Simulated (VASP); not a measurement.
Here is a VASP 6.6.1 calculation.

The input INCAR:

```
PREC = Accurate
ENCUT = 520
EDIFF = 1E-7
ISMEAR = -1
SIGMA = 0.1
LREAL = False
LASPH = True
NELM = 150
ALGO = Normal
ISIF = 2
LWAVE = False
LCHARG = True
ISPIN = 2
MAGMOM = 0 0.03 0.03 0.03 2.49
LORBIT = 11
LMAXMIX = 4
GGA = PE
LELF = True
LVHAR = True
NBANDS = 34
```

The input KPOINTS:

```
regular mesh
0
Gamma
  4 5 4
```

Contents of POSCAR:

```
RbVF3
1.0
    4.2347798348     -0.0005601959      0.0003163535
   -0.0005492495      4.2334413005     -0.0017009046
    0.0003114856     -0.0017164223      4.2342168484
Rb F V
1 3 1
Direct
    0.9891794410      0.9785956945     -0.0006230315
    0.4891832174      0.4785954255      0.9993753601
    0.9891893878      0.4785944231      0.4993755125
    0.4891829405      0.9785883151      0.4993772166
    0.4891880133      0.4785871418      0.4993759424
```

Potentials or basis: VASP PAW PBE potentials, release 64 (Rb_sv, F, V_sv).

Run with:

```bash
$ cat potpaw_PBE.64/Rb_sv/POTCAR potpaw_PBE.64/F/POTCAR potpaw_PBE.64/V_sv/POTCAR > POTCAR
$ mpirun -np 1 vasp_std > vasp.out
```

Predict the band gap on the k mesh.

0.81 eV, indirect (least direct gap 1.13 eV).

What does it give for the net moment?

3.00 μB per cell.

Caveat: an odd mesh through Γ misses points on the zone boundary, where band edges often lie. As with any semilocal functional, this PBE gap is likely too small.

Timing: the PBE single point behind this (5 atoms in its input) needed 1.9 min of wall time on one MPI rank of Intel Xeon Platinum 8488C (Sapphire Rapids). The host was shared with other jobs.
